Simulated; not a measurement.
Computed with an electronic-structure code (plane waves, PAW, 500 eV cutoff): r²SCAN, scalar-relativistic, no spin polarisation, Γ-centred 10×10×10 mesh, 0.05 eV Gaussian smearing. The datasets are the program's generated set soft_2.

A compound XSi has these computed properties.

```json
{
 "Space group": "Pm-3m (No. 221)",
 "Conventional cell": "a = 3.731 Å, b = 3.731 Å, c = 3.731 Å, α = 90.00°, β = 90.00°, γ = 90.00°",
 "Volume": "25.97 Å³/atom",
 "Band gap": "zero (metallic)",
 "Density of states at the Fermi level": "about 1 states/(eV·atom)",
 "Bader charges": "X 1.36; Si -1.36 e",
 "f electrons (orthogonalised atomic orbitals)": "X 0.22",
 "Formation energy from the elements (0 K, uncorrected)": "-0.46 eV/atom",
 "Bulk modulus (Birch–Murnaghan)": "62 GPa",
 "Pressure derivative B0′": "3.4"
}
```

Sites: X on 1a, Si on 1b.

Which element is X?
A. Cs
B. La
C. Pr
D. Ba

B. X is La, so the compound is LaSi.

The start was a prototype's sites filled with these elements. The Crystallography Open Database lists the compound in space group Pnma, so this is a trial structure.

For elements this heavy, spin–orbit coupling would shift levels and gaps; it isn't included here. The cell is a metal with an odd number of electrons, and spin polarisation wasn't tried.

Timing: 6 of the runs behind this (r2SCAN single point; inputs of 2 atoms) needed 2.7 to 12 s of wall time each (median 3 s), on 2 threads of Arm Neoverse V2. Launch command: `dft run input.yaml --threads 2 --pin off --max-ram 2662MiB --backend cpu --events-out ev --progress --plain --runs-dir out`. The hosts were shared, and the program was a development build.
